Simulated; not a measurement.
# Polymorphs of Cd₃Cl₂

Computed with DFT PBE, scalar-relativistic, plane waves, PAW. All cells share a 420 eV cutoff and Γ-centred k meshes spaced at most about 0.3 Å⁻¹ (about 0.25 or finer for metals, 2π included). No spin polarisation.

The zero of energy is the elements' standard structures at the same level (Cl₂ as a molecule); no fitted shifts are applied.

Temperature and zero-point effects are left out. Larger cells and other orderings weren't all tried, so the list isn't exhaustive. For metals, differences of a few meV/atom aren't resolved. No dispersion correction is applied, so the spacing and binding between layers, chains or molecules are poorly described (R-3c, C2/m, R-3m, Immm), and this can change margins and order among such cells. Kohn–Sham gaps at this level usually fall short of measured ones.

Invented guesses were relaxed alike, and ends that match in structure were merged. ΔE counts from the first row. Coordination counts Cl atoms around Cd (those within 1.25 times the shortest such distance or 1.15 times the sum of covalent radii; a plus sign parts nearer from farther groups; the shortest distance is added where it is long for a bond; a slash parts the counts of unlike sites). The ends were matched against large subsets of the Crystallography Open Database and the Materials Project, so a missing match doesn't prove that a structure is unreported.

| # | reached from | type and space group | atoms | Å³/atom | coordination | ΔE (meV/atom) | gap on mesh (eV) | in databases |
| --- | --- | --- | --- | --- | --- | --- | --- | --- |
| 1 | a relaxed cell, shaken at random and relaxed again | P-1 (No. 2) | 5 | 30.4 | Cd 2 from 3.3 Å/3 | 0 | 1.20 | no match |
| 2 | Ti3O2 type (R-3c) | R-3c (No. 167) | 10 | 31.1 | Cd 2 | 12 | 0.00 | no match |
| 3 | Mg2C3 type (C2/m) | C2/m (No. 12) | 5 | 30.5 | Cd 2+2/2+4 from 3.5 Å | 29 | 1.70 | no match |
| 4 | random cell | F-43m (No. 216) | 10 | 31.9 | Cd 2 | 44 | 1.40 | no match |
| 5 | La2Co3 type (Cmce) | Cmce (No. 64) | 10 | 26.4 | Cd 4/2+6 from 3.3 Å | 68 | 0.00 | no match |
| 6 | Bi2Se3 type (R-3m) | R-3m (No. 166) | 5 | 28.7 | Cd 3/6 from 3.9 Å | 72 | 0.00 | no match |
| 7 | Sc2Te3 type (Immm) | Immm (No. 71) | 5 | 29.2 | Cd 2/4+4 from 3.6 Å | 79 | 0.00 | no match |

The lowest: Space group P-1 (No. 2), triclinic, a = 3.705 Å, b = 6.236 Å, c = 6.921 Å, α = 79.4°, β = 77.3°, γ = 80.4°. Cd on a site of symmetry 1 has 3 Cl at 2.65–2.89 Å and 1 Cd at 2.73 Å; around Cd on a site of symmetry -1 lie 2 Cd at 2.73 Å; Cl is surrounded by 3 Cd at 2.65–2.89 Å. Its energy over the elements is −0.596 eV/atom. It lies below the elements, which doesn't yet make it stable against other compounds or structures. An observed structure of this formula, if there is one, may be missing.

Space group P-1 (No. 2). a = 3.705 Å, b = 6.236 Å, c = 6.921 Å, α = 79.41°, β = 77.35°, γ = 80.38°
| atom | site | symmetry | x | y | z |
| --- | --- | --- | --- | --- | --- |
| Cd | 2i | 1 | 0.3151 | 0.1770 | 0.7599 |
| Cd | 1g | -1 | 0.0000 | 0.5000 | 0.5000 |
| Cl | 2i | 1 | 0.8312 | 0.8400 | 0.8311 |

The second: Space group R-3c (No. 167), trigonal, a = 5.472 Å, c = 36.036 Å. Around Cd lie 2 Cl at 2.75 Å and 4 Cd at 2.95 Å; around Cl lie 3 Cd at 2.75 Å. Counting Cl atoms around Cd, the first has Cd 2 from 3.3 Å/3 and the second has Cd 2. Cells relaxed within their symmetry can be saddle points.

```cif
data_structure
_symmetry_space_group_name_H-M 'R-3c:H'
_symmetry_Int_Tables_number 167
_cell_length_a 5.4721
_cell_length_b 5.4721
_cell_length_c 36.0356
_cell_angle_alpha 90.000
_cell_angle_beta 90.000
_cell_angle_gamma 120.000
_cell_volume 934.48
loop_
_atom_site_label
_atom_site_type_symbol
_atom_site_symmetry_multiplicity
_atom_site_Wyckoff_symbol
_atom_site_fract_x
_atom_site_fract_y
_atom_site_fract_z
_atom_site_occupancy
Cd1 Cd 18 e 0.61630 0.00000 0.25000 1
Cl1 Cl 12 c 0.33333 0.66667 0.46599 1
```

Some candidate types were left out of the draw beforehand, so a known form may be missing.
